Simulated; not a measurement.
Computed with DFT PBE, scalar-relativistic, plane waves, PAW. All cells share a 420 eV cutoff and Γ-centred k meshes spaced at most about 0.3 Å⁻¹ (about 0.25 or finer for metals, 2π included). No spin polarisation.

All energies are static (0 K, no zero-point motion).

Two relaxed structures of Sc₃I:

A.

```yaml
crystal:
  lattice:
    - [3.36899, 1.94509, 5.60898]
    - [-3.36899, 1.94509, 5.60898]
    - [0.00000, -3.89017, 5.60898]
  atoms:
    - { symbol: Sc, position: [0.53341, 0.96659, 0.25000] }
    - { symbol: Sc, position: [0.25000, 0.53341, 0.96659] }
    - { symbol: Sc, position: [0.96659, 0.25000, 0.53341] }
    - { symbol: Sc, position: [0.46659, 0.03340, 0.75000] }
    - { symbol: Sc, position: [0.75000, 0.46659, 0.03340] }
    - { symbol: Sc, position: [0.03340, 0.75000, 0.46659] }
    - { symbol: I, position: [0.00000, 0.00000, 0.00000] }
    - { symbol: I, position: [0.50000, 0.50000, 0.50000] }
```

B.

```yaml
crystal:
  lattice:
    - [-2.20400, 2.20400, 4.97708]
    - [2.20400, -2.20400, 4.97708]
    - [2.20400, 2.20400, -4.97708]
  atoms:
    - { symbol: Sc, position: [0.50000, 0.50000, 0.00000] }
    - { symbol: Sc, position: [0.25000, 0.75000, 0.50000] }
    - { symbol: Sc, position: [0.75000, 0.25000, 0.50000] }
    - { symbol: I, position: [0.00000, 0.00000, 0.00000] }
```

Question: Which form is favoured at zero pressure, and by what margin per atom?

Answer: B is lower, by 54 meV/atom. A has space group R-3c (No. 167), 27.6 Å³/atom and no gap on its mesh; B has space group I4/mmm (No. 139), 24.2 Å³/atom and no gap. Counting Sc atoms around I (those within 1.25 times the shortest such distance or 1.15 times the sum of covalent radii), A has I 6 and B has I 12. The denser one is the lower, and pressure would at first widen the difference. In A, Sc is surrounded by 2 I at 2.81 Å, 4 Sc at 3.31–3.44 Å and 4 Sc at 3.71 Å; I is surrounded by 6 Sc at 2.81 Å. In B, Sc on a site of symmetry 4/mmm is surrounded by 4 I at 3.12 Å and 8 Sc at 3.32 Å; around Sc on a site of symmetry -4m2 lie 4 Sc at 3.12 Å, 4 I at 3.32 Å and 4 Sc at 3.32 Å; around I lie 4 Sc at 3.12 Å and 8 Sc at 3.32 Å. Both come from invented guesses.

Spin–orbit coupling, which can matter for I, is left out. Cells relaxed within their symmetry can be saddle points.
